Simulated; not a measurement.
Polymorphs of SiB5

Level of theory: DFT PBE, scalar-relativistic, plane waves, PAW. Settings: cutoff 420 eV, Γ-centred meshes spaced at most about 0.3 Å⁻¹, and about 0.25 Å⁻¹ or finer for metals (2π included), Gaussian smearing. No spin polarisation.

Energies over the elements count from the elements' standard structures at the same level, with no fitted energy shifts.

All energies are static (0 K, no zero-point motion). Larger cells and other orderings weren't all tried, so the list isn't exhaustive. For metals, differences of a few meV/atom aren't resolved. Weakly bound directions are ill-defined at this level, which has no dispersion term (P6/mmm at 9.8 Å³/atom, P-62m), and this can change margins and order among such cells.

Invented guesses were relaxed alike, and ends that match in structure were merged. ΔE counts from the first row. Coordination counts B atoms around Si (those within 1.25 times the shortest such distance or 1.15 times the sum of covalent radii, 1.27 where that leaves under three; the shortest distance is added where it exceeds 1.18 times the sum of covalent radii). The ends were matched against large subsets of the Crystallography Open Database and the Materials Project, so a missing match doesn't prove that a structure is unreported.

```tsv
#	reached from	type and space group	atoms	Å³/atom	coordination	ΔE (meV/atom)	gap on mesh (eV)	in databases
1	a cell proposed by chemical analogy	C2/m (No. 12)	12	9.0	Si 7	0	0.00	no match
2	random cell	P-6m2 (No. 187)	6	8.5	Si 2	154	0.00	no match
3	a cell proposed by chemical analogy	C2/m (No. 12)	12	9.6	Si 5	212	0.00	no match
4	Li5Mg type (P-6m2)	P-6m2 (No. 187)	6	7.8	Si 8	329	0.00	no match
5	NdNi5 type (P6/mmm)	CaCu5, P6/mmm (No. 191)	6	7.8	Si 18 from 2.5 Å	1090	0.00	no match
6	random cell	P6/mmm (No. 191)	6	9.8	Si 2	1273	0.00	no match
7	La5Mg type (P-62m)	P-62m (No. 189)	6	8.0	Si 6	1276	0.00	no match
8	TmCu5 type (F-43m)	F-43m (No. 216)	6	7.1	Si 16 from 2.3 Å	1348	0.00	no match
```

The lowest: Space group C2/m (No. 12), monoclinic, a = 8.639 Å, b = 5.974 Å, c = 5.160 Å, β = 125.7°. Around Si lie 7 B at 2.09–2.18 Å; around B on a site of symmetry m lie 5 B at 1.69–1.80 Å and 1 Si at 2.17 Å; B on a site of symmetry 1 is surrounded by 5 B at 1.72–1.93 Å and 1 Si at 2.18 Å; B on a second site of symmetry 1 has 4 B at 1.70–1.84 Å and 2 Si at 2.09–2.11 Å. Its energy over the elements is +0.12 eV/atom. The separate elements lie lower, so it is unstable against them. An observed structure of this formula, if there is one, may be missing.

```
Si B
1.0
     4.31972   -2.98708    0.00000
     4.31972    2.98708    0.00000
    -3.01067    0.00000    4.19059
Si B
2 10
Direct
  0.71358 0.71358 0.89685
  0.28642 0.28642 0.10315
  0.00097 0.00097 0.66460
  0.99903 0.99903 0.33540
  0.01437 0.33705 0.34272
  0.98563 0.66295 0.65728
  0.66295 0.98563 0.65728
  0.33705 0.01437 0.34272
  0.82774 0.30119 0.92361
  0.30119 0.82774 0.92361
  0.69881 0.17226 0.07639
  0.17226 0.69881 0.07639
```

The second: Space group P-6m2 (No. 187), hexagonal, a = 2.831 Å, c = 7.363 Å. Si is surrounded by 2 B at 2.04 Å; around B on a site of symmetry 3m lie 7 B at 1.79–1.87 Å; B on a second site of symmetry 3m has 1 B at 1.64 Å, 3 B at 1.79 Å and 1 Si at 2.04 Å; B on a site of symmetry -6m2 has 2 B at 1.64 Å and 6 B at 1.87 Å. Counting B atoms around Si, the first has Si 7 and the second has Si 2. The first holds B–B bonds in all directions (shortest 1.69 Å); the second holds B–B nets (shortest 1.64 Å). Cells relaxed within their symmetry can be saddle points. Some structure types and database cells were kept out of the candidates from the start, so a known form may be missing.
